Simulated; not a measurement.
# Relaxing Nb₃B₂

All numbers below come from an electronic-structure code, DFT PBE, scalar-relativistic, plane waves, PAW. Cutoff 420 eV, Γ-centred k mesh, Gaussian smearing, no spin polarisation in the final step.

The start puts Nb₃B₂ on the A-type sesquioxide structure type (P-3m1, No. 164), with B in place of La, Nb in place of O, at a guessed volume.

```yaml
crystal:
  lattice:
    - [3.61528, 0.00000, 0.00000]
    - [-1.80764, 3.13092, 0.00000]
    - [0.00000, 0.00000, 5.62478]
  atoms:
    - { symbol: Nb, position: [0.00000, 0.00000, 0.00000] }
    - { symbol: Nb, position: [0.33333, 0.66667, 0.64500] }
    - { symbol: Nb, position: [0.66667, 0.33333, 0.35500] }
    - { symbol: B, position: [0.33333, 0.66667, 0.24500] }
    - { symbol: B, position: [0.66667, 0.33333, 0.75500] }
```

Cell and atoms relax at zero pressure; the relaxation can't lower the symmetry of the start. After a coarse first stage the cell is made exact in the group found at 0.06 Å.

The zero of energy is the elements' standard structures at the same level; no fitted shifts are applied.

Problem. Describe the relaxed structure.

Solution. It keeps P-3m1 (No. 164), but not the shape of the type it started on. Conventional cell: a = 3.266 Å, c = 7.550 Å. Nb on Wyckoff site a (1 atom of the primitive cell) has 6 B at 2.31 Å; Nb on Wyckoff site d (2 atoms of the primitive cell) is coordinated by 3 B at 2.24 Å; B is coordinated by 6 Nb at 2.24–2.31 Å.

Space group P-3m1 (No. 164). a = 3.266 Å, b = 3.266 Å, c = 7.550 Å, α = 90.00°, β = 90.00°, γ = 120.00°
```
atom site symmetry x y z
  Nb    1a      -3m.  0.0000  0.0000  0.0000
  Nb    2d       3m.  0.3333  0.6667  0.6624
   B    2d       3m.  0.3333  0.6667  0.1777
```

Problem. What are its volume, energy, density and gap?

Solution. The volume per atom is 13.95 Å³, the density is 7.15 g/cm³ and the energy over the elements is -0.39 eV/atom. The gap on the 12×12×6 mesh is 0 eV (a metal).

The final run used a 12×12×6 mesh on its 5-atom cell and 0.10 eV smearing. The k mesh leaves about 4 meV/atom of noise in metals. Symmetry constrained the relaxation, so the result can be a saddle point.

Cost: 3 runs of about 1.8 core-minutes in all, on Arm Neoverse V1 (shared hosts).